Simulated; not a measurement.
Theory: DFT PBE, scalar-relativistic, plane waves, PAW, and for the lanthanide a 4f-in-core norm-conserving potential. Settings: cutoff 690 eV, Γ-centred meshes spaced at most about 0.3 Å⁻¹, and about 0.25 Å⁻¹ or finer for metals (2π included), Gaussian smearing. No spin polarisation.

Each guess is relaxed in cell and atoms at zero pressure, on a coarse mesh first where it starts far from rest and then on a converged one. The steps can't lower the symmetry of the start, but it can rise. Energies are static (0 K, no zero-point motion).

Two unrelaxed guesses for Ho4Pd:

A.

Space group Im-3m (No. 229). a = 6.121 Å, b = 6.121 Å, c = 6.121 Å, α = 90.00°, β = 90.00°, γ = 90.00°
| atom | site | symmetry | x | y | z |
| --- | --- | --- | --- | --- | --- |
| Ho | 8c | .-3m | 0.2500 | 0.2500 | 0.7500 |
| Pd | 2a | m-3m | 0.0000 | 0.0000 | 0.0000 |

B.

Space group Pm-3m (No. 221). a = 4.663 Å, b = 4.663 Å, c = 4.663 Å, α = 90.00°, β = 90.00°, γ = 90.00°
| atom | site | symmetry | x | y | z |
| --- | --- | --- | --- | --- | --- |
| Ho | 3c | 4/mm.m | 0.0000 | 0.5000 | 0.5000 |
| Ho | 1a | m-3m | 0.0000 | 0.0000 | 0.0000 |
| Pd | 1b | m-3m | 0.5000 | 0.5000 | 0.5000 |

Problem. Do they relax into the same structure? If not, which is lower?

Solution. No. B ends lower, by 180 meV/atom. A: Im-3m at 22.9 Å³/atom → Im-3m at 30.8 Å³/atom; B: Pm-3m at 20.3 Å³/atom → Pm-3m at 31.9 Å³/atom. Counting all near atoms (those within 1.25 times the shortest distance at each site; a plus sign parts nearer from farther groups; a slash parts the counts of unlike sites), the end of A has Ho 2+6, Pd 8 and the end of B has Ho 2/12+8, Pd 6. End of A. Conventional cell: a = 6.750 Å. Around Ho lie 2 Pd at 2.92 Å and 6 Ho at 3.38 Å; Pd has 8 Ho at 2.92 Å. End of B. Conventional cell: a = 5.422 Å. Around Ho on a site of symmetry 4/mmm lie 2 Pd at 2.71 Å and 12 Ho at 3.83 Å; Ho on a site of symmetry m-3m has 12 Ho at 3.83 Å; around Pd lie 6 Ho at 2.71 Å.

Ends held by symmetry can be saddle points.

The lanthanide is trivalent by construction, without f bands, f moments or other valences.
